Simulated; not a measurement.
Method: DFT PBE, scalar-relativistic, plane waves, PAW. All cells share a 420 eV cutoff and Γ-centred k meshes spaced at most about 0.3 Å⁻¹ (about 0.25 or finer for metals, 2π included). Collinear spin in cells that started with moments and kept them past the coarse steps, no spin elsewhere.

These are static total energies at zero pressure. All come from trial cells, and lower structures may exist.

**Question.** Which of these relaxed structures of CoGe₂ is the lowest in energy?
A.

Space group P4/mmm (No. 123). a = 4.063 Å, b = 4.063 Å, c = 2.839 Å, α = 90.00°, β = 90.00°, γ = 90.00°
```
atom  site  symmetry       x       y       z
  Co    1d     4/mmm  0.5000  0.5000  0.5000
  Ge    2f      mmm. 0.5000  0.0000  0.0000
```

B.

Space group P-3m1 (No. 164). a = 3.026 Å, b = 3.026 Å, c = 5.609 Å, α = 90.00°, β = 90.00°, γ = 120.00°
```
atom  site  symmetry       x       y       z
  Co    1a      -3m. 0.0000  0.0000  0.0000
  Ge    2d       3m. 0.6667  0.3333  0.7014
```

C.

Space group P3m1 (No. 156). a = 3.050 Å, b = 3.050 Å, c = 6.041 Å, α = 90.00°, β = 90.00°, γ = 120.00°
```csv
atom,site,symmetry,x,y,z
Co,1b,3m.,0.3333,0.6667,0.4465
Ge,1a,3m.,0.0000,0.0000,0.1928
Ge,1b,3m.,0.3333,0.6667,0.8288
```

D.

Space group P6/mmm (No. 191). a = 4.565 Å, b = 4.565 Å, c = 2.600 Å, α = 90.00°, β = 90.00°, γ = 120.00°
| atom | site | symmetry | x | y | z |
| --- | --- | --- | --- | --- | --- |
| Co | 1a | 6/mmm | 0.0000 | 0.0000 | 0.0000 |
| Ge | 2d | -6m2 | 0.3333 | 0.6667 | 0.5000 |

**Answer.** B. It has the cadmium iodide type, space group P-3m1 (No. 164); the next, A, with space group P4/mmm (No. 123), lies 88 meV/atom higher. Largest moments: B 0.0 μB, A no spin, C no spin, D 1.6 μB. Counting Ge atoms around Co (those within 1.25 times the shortest such distance or 1.15 times the sum of covalent radii), the lowest has Co 6 and the next has Co 8. Even the lowest lies +0.05 eV/atom against the elements.

The magnetic state reached may not be the lowest. Trial moments died out on the coarse mesh in P4/mmm and P3m1; another magnetic start might hold. Cells relaxed within their symmetry can be saddle points. The P-3m1 cell of CoGe2 came from shaking the P3m1 one. Some structure types and database cells were kept out of the candidates from the start, so a known form may be missing.

Wall-clock times, where recorded: PBE single point (2 runs, 3 to 6 atoms), 6.4 to 19 s each; PBE cell relaxation (4 runs, 3 atoms), 39 to 83 s each. They ran on one thread of AMD EPYC 9R45 (Zen 5). Launch command: `dft run input.yaml --threads 1 --pin off --max-ram 2560MiB --backend cpu --events-out ev --progress --plain --runs-dir out`. The times give a sense of scale, and aren't a controlled comparison. The hosts were shared, and the program was a development build.
